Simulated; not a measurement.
# H4BrN — XPS core lines

Cell: a COD entry, ions relaxed with PBE at fixed cell, repeated to a supercell; a hole's nearest image is 7.1 Å away.

Space group P4/nmm:1 (No. 129); a = 5.8260, c = 4.1360 Å.

| site | Wyckoff | site symmetry | x | y | z |
| --- | --- | --- | --- | --- | --- |
| H1 | 8i | .m. | 0.0000 | 0.1472 | 0.1440 |
| Br17 | 2c | 4mm | 0.0000 | 0.5000 | 0.4251 |
| N21 | 2a | -4m2 | 0.0000 | 0.0000 | 0.0000 |

One atom of each set is listed; the run and its k-mesh use a cell of 24 atoms with edges of 7.14, 7.14, 8.24 Å.

The numbers come from a DFT calculation (PBE, plane waves and PAW, scalar-relativistic, 420 eV cutoff, Γ-centred 3×3×3 k-points, fixed occupations).

Each value is a total-energy difference between the cell with one core hole and the ground state (ΔSCF), counted from the top of the valence band. The valence electrons get no spin in the cell with the hole, so they can't polarise against the unpaired core electron; that puts absolute values high, by some tenths of an eV and in some cases by about 1 eV. The periodic images are corrected with the calculated ε∞ = 2.97, 2.97, 2.78.

Question: What binding energies does the calculation give for Br 3d, N 1s?

Answer: 

| line | atom | first shell | E_B (eV) | j = l + ½ / j = l − ½ (eV) |
| --- | --- | --- | --- | --- |
| Br 3d | 17 | 4 H at 2.36 Å; also 8 N at 3.40–3.76 Å | 66.9 | 66.5 / 67.5 |
| N 1s | 21 | 4 H at 1.04 Å | 399.4 | – |

For p, d and f shells E_B is the weighted mean of the two lines, whose splitting comes from the free atom's Dirac orbitals.

The program doubts some values: the cell is too small to check the potential alignment. Absolute PBE values can be off by an eV or more. Multiplets, satellites and widths aren't calculated.

Time and hardware: the run behind this (24 atoms in its input) took 32 s of wall time on one thread of Arm Neoverse V1. Command: `dft run input.yaml --threads 1 --pin off --max-ram 2560MiB --backend cpu --events-out ev --progress --plain --runs-dir out`. The host was shared, so the time is rough. The program was a development build.
